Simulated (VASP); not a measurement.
# Sn: an input that fails (self-consistent run)

Sn, Fd-3m (no. 227), 2 atoms in the cell.

INCAR:
```
ALGO = Normal
EDIFF = 1E-5
ENCUT = 250
ISIF = 2
ISMEAR = 0
ISYM = -1
LASPH = T
LCHARG = F
LREAL = F
LWANNIER90_RUN = T
LWAVE = F
NELM = 40
NUM_WANN = 4
PREC = Normal
SIGMA = 0.05
WANNIER90_WIN = "num_iter = 20
begin projections
random
end projections"
```

KPOINTS:
```
k-points
0
Gamma
  3 3 3
```

POSCAR:
```
Sn
1.0
    0.0000000000      3.2333428000      3.2333428000
    3.2333428000      0.0000000000      3.2333428000
    3.2333428000      3.2333428000      0.0000000000
Sn
2
Direct
    0.7500000000      0.7500000000      0.7500000000
    0.5000000000      0.5000000000      0.5000000000
```

Commands:
```
cat potpaw_PBE.64/Sn_d/POTCAR > POTCAR
mpirun -np 1 vasp_std > vasp.out
```

VASP stops with:
```
VASP was compiled without the VASP2WANNIER90 interface. ---->  I REFUSE TO CONTINUE WITH THIS SICK JOB ... BYE!!! <----
```

Cause: an option that this build lacks.

Time and hardware: the PBE single point behind this (2 atoms in its input) lasted 0.6 s of wall time on one MPI rank of Intel Xeon Platinum 8488C (Sapphire Rapids). The host was shared with other jobs, which can slow a run.
